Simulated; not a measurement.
Input

```yaml
crystal:
  lattice:
    - [-2.9773321013, 2.9790067394, 1.6030901642]
    - [2.9790067394, -2.9773321013, 1.6030901642]
    - [2.9770686044, 2.9770686044, -1.600020461]
  atoms:
    - { symbol: Sn, position: [2.31878e-05, 0.9999768122, 0.0] }
    - { symbol: Sn, position: [0.7499768122, 0.2500231878, 0.5] }
hamiltonian:
  xc: pbe
  pseudopotentials:
    kind: paw
    paw:
      Sn: "pseudopotentials/Sn.paw"
basis:
  ecutwfc: 420
  fft_grid_basis: typed
kpoints:
  mp_grid: { grid: [18, 18, 12], shift: [0, 0, 0] }
magnetization:
  spin_polarized: false
scf:
  occupations: { method: fermi_dirac, width: 0.1 }
```

and its output:

```
Engine: dft, x86_64-unknown-linux-gnu
Pseudopotentials: kind: paw
Pseudopotential: Sn, paw, valence charge 14, recommended cutoff 420 eV (normal) 
Functional definition: PBE
  parameter kappa = 0.804
  parameter beta = 0.06672455060314922
  exchange = pbe_x(kappa = kappa, mu = beta*pi^2/3)
  correlation = pbe_c(beta = beta)
Crystal: 2 atoms, lattice volume = 56.869 Å³
Basis set: ecut = 420 eV, 1113 PW (Γ)
Bands: 18, of which v1, the nominal top of the filled ones, is band 14 counted from 1 (13 counted from 0)
Symmetry: 4 space group operations
Space group: C2/c (ITA 15), of the structure as read, at distance tolerance 3.8e-5 Å
k-points: 1037 of 3888
Non-local potential: Sn, projectors of the file, l = 0: 2, l = 1: 2, l = 2: 2, l = 3: 2
PAW form: soft (Blöchl's): semilocal exchange-correlation on the pseudo side does not see the compensation charge
PAW one-centre angular grid: Sn, 590 points (default); XC on 64 Gauss nodes
Initial density: superposition of atomic densities (neutral atoms: chi_scale 0, normalization atom), corrected by the library's trained network
Initial wavefunctions: pseudopotential atomic-orbital guess
Functional: x = pbe(κ = 0.804, μ = 0.2195149727645171), c = pbe(β = 0.06672455060314922)
SCF iter   1: F=—  HF=-12048.359103 eV  |F-HF|=—  |Δ(HF+E_count)|=         —  Δρ=8.65e-4  dr2=2.53e-4  ethr=1.77e-3  ⟨swp⟩=5.5  Hψ=93069  notcnv=0
SCF iter   2: F=—  HF=-12048.357858 eV  |F-HF|=—  |Δ(HF+E_count)|=   1.25e-3  Δρ=5.37e-4  dr2=1.22e-4  ethr=9.04e-7  ⟨swp⟩=2.3  Hψ=41695  notcnv=0
SCF iter   3: F=—  HF=-12048.357906 eV  |F-HF|=—  |Δ(HF+E_count)|=   4.84e-5  Δρ=2.42e-4  dr2=2.29e-5  ethr=4.37e-7  ⟨swp⟩=2.0  Hψ=33224  notcnv=0
SCF iter   4: F=—  HF=-12048.357921 eV  |F-HF|=—  |Δ(HF+E_count)|=   1.42e-5  Δρ=8.86e-5  dr2=2.89e-6  ethr=8.19e-8  ⟨swp⟩=2.0  Hψ=22889  notcnv=0
SCF iter   5: F=—  HF=-12048.357919 eV  |F-HF|=—  |Δ(HF+E_count)|=   1.75e-6  Δρ=2.31e-5  dr2=2.23e-7  ethr=1.03e-8  ⟨swp⟩=2.0  Hψ=32724  notcnv=0
SCF iter   6: F=-12048.357919 eV  HF=-12048.357919 eV  |F-HF|=8.42e-10  |Δ(HF+E_count)|=   6.17e-8  Δρ=2.68e-6  dr2=2.35e-9  ethr=3.57e-10  ⟨swp⟩=3.0  Hψ=41513  notcnv=0
SCF 1 converged in 6 iterations: F = -12048.357919 eV  dr2 = 2.35e-9
SCF converged after 6 iterations
Free energy (F): -12048.357919 eV
Harris-Foulkes:  -12048.357919 eV  (|F-HF|=8.42e-10)
Internal energy: -12048.323060 eV  (E = F + TS)
E sigma→0 (E₀):  -12048.340489 eV
Entropy (-TS):   -0.034859 eV (-17.430 meV/atom)
Fermi energy:    10.043658 eV
--- Per-component energies (eV) ---
  E_band       = -181.656233
  E_kinetic    = 372.237078
  E_local      = -1764.066367  (includes V_loc(G=0)·N_el)
  E_nonlocal   = -64.884530
  E_hartree    = 1088.150704
  E_xc         = -764.837855
  E_vxc        = -191.659774  (∫ρ·V_xc dr)
  E_paw        = -8272.017457  (= ΣΔE_a)
  E_vpaw       = -709.586271  (= ΣTr[D̂ρ^β])
  E_aug_tail   = -0.000001  (compensation charges beyond the density's cutoff)
  E_ewald      = -2642.904631
  E_smearing   = -0.034859  (= −TS)
  E_closure    = 0.000000  (closes the sum)
  Σ components = -12048.357919   (vs F -12048.357919, Δ=0.00e0)
```

Time and hardware: the run behind this (2 atoms in its input) took 52 s of wall time on one thread (processor not recorded). The program was a development build.
